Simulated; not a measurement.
## Thermal properties of AlGaO$_{3}$ from its phonons

All numbers below come from an electronic-structure code, DFT PBE, scalar-relativistic, plane waves, PAW. Plane waves to 420 eV; Γ-centred k mesh 6×6×6; fixed occupations. No spin polarisation. Phonons by linear response, acoustic sum rule imposed.

The cell, relaxed at this level:
Space group R-3:H (No. 148). a = 4.929 Å, b = 4.929 Å, c = 13.400 Å, α = 90.00°, β = 90.00°, γ = 120.00°
| atom | site | symmetry | x | y | z |
| --- | --- | --- | --- | --- | --- |
| Al | 6c | 3. | 0.3333 | 0.6667 | 0.3178 |
| Ga | 6c | 3. | 0.6667 | 0.3333 | 0.1927 |
| O | 18f | 1 | 0.9769 | 0.3442 | 0.0803 |

The cell was found from a structure generator's guess, not taken from experiment. The q mesh is coarse, so values between its points are rough.

Force constants from linear response on a 2×2×2 q mesh, interpolated to a fine mesh.

**Question.** Give the zero-point energy per atom.

**Answer.** 77.4 meV.

**Question.** How large are the vibrational entropy and heat capacity at 300 K?

**Answer.** S = 1.75 k_B and C_V = 2.14 k_B per atom, 71 % of the Dulong–Petit value.

**Question.** Tabulate them against temperature.

**Answer.**
```tsv
T (K)	F_vib (meV/atom)	S (k_B/atom)	C_V (k_B/atom)
100	76.7	0.27	0.59
200	71.4	0.99	1.56
300	59.5	1.75	2.14
400	41.6	2.41	2.45
500	18.3	2.98	2.63
600	-9.5	3.47	2.73
700	-41.3	3.89	2.80
800	-76.5	4.27	2.84
900	-114.8	4.61	2.88
1000	-155.8	4.91	2.90
```

The PBE phonon run behind this took 42 min on one thread of Intel Xeon Platinum 8259CL (Skylake/Cascade Lake), with a peak memory of 1.9 GiB. Command: `dft run input.yaml --threads 1 --pin off --max-ram 2560MiB --backend cpu --events-out ev --progress --plain --runs-dir out`. The host was shared, and the program was a development build.
